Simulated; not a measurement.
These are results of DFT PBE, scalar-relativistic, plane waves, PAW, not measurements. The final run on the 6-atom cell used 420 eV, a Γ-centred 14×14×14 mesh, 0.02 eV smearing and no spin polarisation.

Energies over the elements count from the elements' standard structures at the same level (N₂ as a molecule), with no fitted energy shifts.

**Question.** Find a candidate orthorhombic semiconductor with formula Sc2AlN3, with a gap near 0.5 eV, a formation energy near −1.56 eV/atom and about 11 Å³ per atom, in a cell of 6 atoms.

**Answer.** Sc2AlN3, space group Immm (No. 71). Around Sc lie 6 N at 2.17–2.25 Å, 7 Sc at 3.07–3.12 Å and 5 Al at 3.08–3.11 Å; Al has 6 N at 2.11–2.23 Å, 10 Sc at 3.08–3.11 Å and 2 Al at 3.08 Å; N on a site of symmetry mmm has 4 Sc at 2.17 Å and 2 Al at 2.23 Å; N on a site of symmetry mm2 has 2 Al at 2.11 Å and 4 Sc at 2.23–2.25 Å.

```cif
data_structure
_symmetry_space_group_name_H-M 'Immm'
_symmetry_Int_Tables_number 71
_cell_length_a 3.0823
_cell_length_b 4.4589
_cell_length_c 9.2268
_cell_angle_alpha 90.000
_cell_angle_beta 90.000
_cell_angle_gamma 90.000
_cell_volume 126.81
loop_
_atom_site_label
_atom_site_type_symbol
_atom_site_symmetry_multiplicity
_atom_site_Wyckoff_symbol
_atom_site_fract_x
_atom_site_fract_y
_atom_site_fract_z
_atom_site_occupancy
Sc1 Sc 4 i 0.50000 0.50000 0.66619 1
Al1 Al 2 c 0.50000 0.50000 0.00000 1
N1 N 2 b 0.50000 0.00000 0.00000 1
N2 N 4 j 0.50000 0.00000 0.65564 1
```

- Volume per atom: 10.57 Å³
- Density: 4.16 g/cm³
- Formation energy: −1.560 eV/atom
- Gap on the 14×14×14 mesh of the 6-atom cell: 0.53 eV

The structure comes from a generated guess, relaxed at this level; another structure or a mixture of phases may lie lower. Other answers may fit too; this one was computed.

Kohn–Sham gaps at this level usually fall short of measured ones. A later test with randomly moved atoms came back to the same energy, though modes that don't fit the test's cell weren't probed. Another cell of Sc2AlN3 relaxed alike, in P-3m1, lies 36 meV/atom lower, so this cell isn't the stable form at this level.

Wall time of the runs with 6 atoms in the input, where recorded: PBE single point, 2.5 s; PBE cell relaxation (3 runs), 15 to 63 s each. They ran on one thread of AMD EPYC 9R45 (Zen 5). Launch command: `dft run input.yaml --threads 1 --pin off --max-ram 2560MiB --backend cpu --events-out ev --progress --plain --runs-dir out`. This isn't a like-for-like benchmark. The hosts were shared, so the times are rough. The program was a development build.
